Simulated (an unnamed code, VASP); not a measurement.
One calculation of HfS2, two programs

```
Hf S
1.0
     3.62233    0.00000    0.00000
    -1.81116    3.13703    0.00000
     0.00000    0.00000   32.00000
Hf S
1 2
Direct
  0.00000 0.00000 0.50000
  0.33333 0.66667 0.54540
  0.66667 0.33333 0.45460
```

The cell was built by a generator and needn't be a form met in nature.

Alike in both runs: functional PBE; dispersion D3(BJ); k mesh 6 × 6 × 1; occupations gaussian, width 0.1 eV; no spin polarisation.

The unnamed code relaxed the structure, and its values are those at the end. VASP's run is a single point on that final structure, the one shown.

```csv
,VASP,unnamed code
version,VASP 6.6.1,unnamed code
potentials or method,"VASP PAW PBE potentials, release 64 (Hf_pv, S)","scalar-relativistic, plane waves, PAW"
plane-wave cutoff (eV),520,420
valence electrons in the cell,22,38
```

```csv
,VASP,unnamed code,unnamed code less VASP
gap on the k mesh at the Fermi level (eV),1.24,1.22,-0.015
least direct gap on the mesh (eV),2.07,2.05,-0.020
rms of the force components (eV/Å),0.031,0.000,-0.0307
```

With one functional, cell and mesh, what is left measures potentials, basis and numerics. The two sets of potentials don't hold the same shells in valence.

Caveats: spin-orbit coupling is left out, which moves the levels of the heavy elements.

How long it took:

|  | unnamed code | VASP |
| --- | --- | --- |
| wall time | 34 s | not given |
| run on | 1 thread | 1 core |
| processor | AMD EPYC 7R43 (Zen 3) | Intel Xeon Platinum 8559C (Emerald Rapids) |
| launch command | `dft run input.yaml --threads 1 --pin off --max-ram 2560MiB --backend cpu --events-out ev --progress --plain --runs-dir out` | `mpirun -np 1 vasp_std > vasp.out` |

Each time is that of a single run on a host shared with other jobs, which can slow it. The unnamed code's time covers its whole relaxation, of 6 steps. The unnamed code was a development build.
